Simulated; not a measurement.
The calculation used an electronic-structure code, DFT PBE, scalar-relativistic, plane waves, PAW, and for the lanthanide a 4f-in-core norm-conserving potential. Settings: cutoff 690 eV, Γ-centred meshes spaced at most about 0.3 Å⁻¹, and about 0.25 Å⁻¹ or finer for metals (2π included), Gaussian smearing. No spin polarisation.

Temperature and zero-point effects are left out.

Compare these two cells of TmHgH4, each relaxed at this level.

1.

```
CELL_PARAMETERS angstrom
0.00000 3.19706 3.19706
3.19706 0.00000 3.19706
3.19706 3.19706 0.00000
ATOMIC_POSITIONS crystal
Tm 0.50000 0.50000 0.50000
Hg 0.75000 0.75000 0.75000
H 0.13615 0.13615 0.13615
H 0.59154 0.13615 0.13615
H 0.13615 0.13615 0.59154
H 0.13615 0.59154 0.13615
```

2.

```
CELL_PARAMETERS angstrom
3.45224 0.00000 0.00000
-1.72612 2.98972 0.00000
0.00000 0.00000 6.86672
ATOMIC_POSITIONS crystal
Tm 0.00000 0.00000 0.00000
Hg 0.00000 0.00000 0.50000
H 0.33333 0.66667 0.14025
H 0.33333 0.66667 0.85975
H 0.66667 0.33333 0.85975
H 0.66667 0.33333 0.14025
```

Question: Which form is favoured at zero pressure, and by what margin per atom?

Answer: Cell 2 is lower, by 0.57 eV/atom. Cell 1 has space group F-43m (No. 216), 10.9 Å³/atom and no gap on its mesh; cell 2 has space group P6/mmm (No. 191), 11.8 Å³/atom and no gap. Counting H atoms around Hg and Tm (those within 1.25 times the shortest such distance or 1.15 times the sum of covalent radii, 1.27 where that leaves under three; the shortest distance is added where it exceeds 1.18 times the sum of covalent radii), cell 1 has Tm 12, Hg 12 from 2.7 Å and cell 2 has Tm 12, Hg 12 from 3.2 Å. The lower one is the more open, so pressure narrows the difference. In cell 1, around Tm lie 12 H at 2.63 Å and 4 Hg at 2.77 Å; Hg is surrounded by 12 H at 2.68 Å and 4 Tm at 2.77 Å; around H lie 3 H at 2.06 Å, 3 H at 2.46 Å, 3 Tm at 2.63 Å and 3 Hg at 2.68 Å. In cell 2, Tm is surrounded by 12 H at 2.21 Å, 2 Hg at 3.43 Å and 6 Tm at 3.45 Å; around Hg lie 12 H at 3.17 Å, 2 Tm at 3.43 Å and 6 Hg at 3.45 Å; H is surrounded by 4 H at 1.93–1.99 Å, 3 Tm at 2.21 Å, 3 H at 2.77 Å and 3 Hg at 3.17 Å. Both come from invented guesses.

These runs have no spin–orbit coupling, which can matter for Hg. With hydrogen, zero-point motion can shift such differences by 10 meV/atom or more. Cells relaxed within their symmetry can be saddle points.

The lanthanide is trivalent by construction, without f bands, f moments or other valences.
